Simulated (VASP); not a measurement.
# MgO: spectrum averaged over shifted meshes

MgO, Fm-3m (no. 225), 2 atoms in the cell. PBE, BSE with a model dielectric function, averaged over shifted meshes; PAW potentials Mg_GW, O_GW (PBE set).

Shifts along each reciprocal axis: 3; k mesh of the G0W0 step: 4 × 4 × 4.

## Input

INCAR.step1:
```
  PREC = Accurate
  ENCUT = 420
  ISMEAR = 0
  SIGMA = 0.02
  EDIFF = 1E-8
  LASPH = T
  KPAR = 4
  LWAVE = F
  LCHARG = F
  LEPSILON = T
  LRPA = T
```

INCAR.step2, as INCAR.step1 but for:
```
- LWAVE = F
- LEPSILON = T
- LRPA = T
+ LWAVE = T
```

INCAR.step3, as INCAR.step2 but for:
```
- EDIFF = 1E-8
+ EDIFF = 1E-7
+ ALGO = Exact
+ NELM = 1
+ LOPTICS = T
+ ISTART = 1
+ NBANDS = 64
+ NEDOS = 2000
```

INCAR.step4:
```
  PREC = Accurate
  ENCUT = 420
  ISMEAR = 0
  SIGMA = 0.02
  LASPH = T
  KPAR = 4
  LWAVE = T
  LCHARG = F
  ALGO = EVGW0
  NELMGW = 1
  ISTART = 1
  NBANDS = 64
  ENCUTGW = 120
  NOMEGA = 96
  OMEGAMAX = 20
  NBANDSGW = 20
  PRECFOCK = Fast
```

INCAR.step5:
```
  PREC = Accurate
  ENCUT = 420
  ISMEAR = 0
  SIGMA = 0.02
  EDIFF = 1E-7
  LASPH = T
  KPAR = 4
  LWAVE = T
  LCHARG = F
  LOPTICS = T
  LPEAD = F
  ISYM = -1
  NBANDS = 16
```

INCAR.step6:
```
  PREC = Accurate
  ENCUT = 420
  ISMEAR = 0
  SIGMA = 0.02
  EDIFF = 1E-7
  LASPH = T
  KPAR = 4
  LWAVE = F
  LCHARG = F
  ALGO = TDHF
  NBANDS = 16
  NBANDSO = 4
  NBANDSV = 4
  IBSE = 3
  LHARTREE = T
  LADDER = T
  LFXC = F
  LHFCALC = T
  LMODELHF = T
  AEXX = 0.3407
  HFSCREEN = 1.39
  SCISSOR = 2.47
  ENCUTGW = 120
  PRECFOCK = Fast
  ANTIRES = 0
  OMEGAMAX = 25
  CSHIFT = 0.15
  NOMEGA = 1000
  ISTART = 1
  ISYM = -1
  BSEPREC = High
```

KPOINTS.step1:
```
k-points
0
Gamma
  10 10 10
```

KPOINTS.step2:
```
k-points
0
Gamma
  4 4 4
```

KPOINTS.step5:
```
Shifted mesh
0
Gamma
  6 6 6
  0.000000 0.000000 0.000000
```

KPOINTS.step7:
```
Shifted mesh
0
Gamma
  6 6 6
  0.333333 0.000000 0.000000
```

KPOINTS.step9:
```
Shifted mesh
0
Gamma
  6 6 6
  0.333333 0.333333 0.000000
```

KPOINTS.step11:
```
Shifted mesh
0
Gamma
  6 6 6
  -0.333333 0.333333 0.000000
```

POSCAR:
```
MgO
1.0
    0.0000000000      2.0970013927      2.0970013927
    2.0970013927      0.0000000000      2.0970013927
    2.0970013927      2.0970013927      0.0000000000
Mg O
1 1
Direct
    0.0000000000      0.0000000000      0.0000000000
    0.5000000000      0.5000000000      0.5000000000
```

Commands (each step's output is kept before the next begins):
```
cat potpaw_PBE.64/Mg_GW/POTCAR potpaw_PBE.64/O_GW/POTCAR > POTCAR
cp INCAR.step1 INCAR
cp KPOINTS.step1 KPOINTS
mpirun -np 4 vasp_std > vasp.out
rm WAVECAR CHG
cp INCAR.step2 INCAR
cp KPOINTS.step2 KPOINTS
mpirun -np 4 vasp_std > vasp.out
cp INCAR.step3 INCAR
mpirun -np 4 vasp_std > vasp.out
cp INCAR.step4 INCAR
mpirun -np 4 vasp_std > vasp.out
rm W*.tmp WAVECAR CHG WAVEDER
cp INCAR.step5 INCAR
cp KPOINTS.step5 KPOINTS
mpirun -np 4 vasp_std > vasp.out
cp INCAR.step6 INCAR
mpirun -np 4 vasp_std > vasp.out
rm WAVECAR CHG WAVEDER
cp INCAR.step5 INCAR
cp KPOINTS.step7 KPOINTS
mpirun -np 4 vasp_std > vasp.out
cp INCAR.step6 INCAR
mpirun -np 4 vasp_std > vasp.out
rm WAVECAR CHG WAVEDER
cp INCAR.step5 INCAR
cp KPOINTS.step9 KPOINTS
mpirun -np 4 vasp_std > vasp.out
cp INCAR.step6 INCAR
mpirun -np 4 vasp_std > vasp.out
rm WAVECAR CHG WAVEDER
cp INCAR.step5 INCAR
cp KPOINTS.step11 KPOINTS
mpirun -np 4 vasp_std > vasp.out
cp INCAR.step6 INCAR
mpirun -np 4 vasp_std > vasp.out
```

## Result

- ε at zero frequency, electronic: 3.06
- Refractive index at 633 nm: 1.77

One row for each shifted mesh, with its weight in the average:

| Settings | Weight | ε at zero frequency | Mean energy of the absorption, weighted by Im ε (eV) | Time (s) |
|---|---|---|---|---|
| shift 0/3 0/3 0/3 | 1 | 3.08 | 12.11 | 19 |
| shift 1/3 0/3 0/3 | 8 | 3.06 | 12.12 | 20 |
| shift 1/3 1/3 0/3 | 6 | 3.06 | 12.13 | 20 |
| shift -1/3 1/3 0/3 | 12 | 3.05 | 12.13 | 21 |

Dielectric function, mean of the diagonal:

| Energy (eV) | Real part | Imaginary part |
|---|---|---|
| 0.5 | 3.06 | 0.00 |
| 1.5 | 3.11 | 0.01 |
| 2.5 | 3.21 | 0.02 |
| 3.5 | 3.38 | 0.03 |
| 4.5 | 3.69 | 0.06 |
| 5.5 | 4.32 | 0.15 |
| 6.5 | 6.37 | 1.91 |
| 7.5 | 3.92 | 3.22 |
| 8.5 | 2.46 | 2.79 |
| 9.5 | 2.77 | 3.47 |
| 10.5 | 1.34 | 2.12 |
| 11.5 | 3.38 | 3.22 |
| 12.5 | -0.42 | 3.10 |
| 13.5 | 0.34 | 2.28 |
| 14.5 | 0.71 | 1.92 |
| 15.5 | 0.53 | 3.36 |
| 16.5 | -0.57 | 2.60 |
| 17.5 | -0.49 | 1.89 |
| 18.5 | -0.72 | 1.32 |
| 19.5 | -0.93 | 0.81 |

The mean energy covers the spectrum up to 20 eV.

AEXX = 0.3407 is one over the ε of the first step (2.9), and HFSCREEN = 1.39 comes from a published table; SCISSOR = 2.47 eV is the gap of the G0W0 step less the Kohn-Sham gap.

Limits: The scissor comes from a small G0W0 step, so absolute energies aren't converged; the pairs hold 4 valence and 4 conduction bands, and what lies beyond is missing from ε.

VASP 6.6.1 took 168 s on 4 cores (Intel Xeon Platinum 8259CL @ 2.50GHz (Skylake/Cascade Lake)), a shared host.
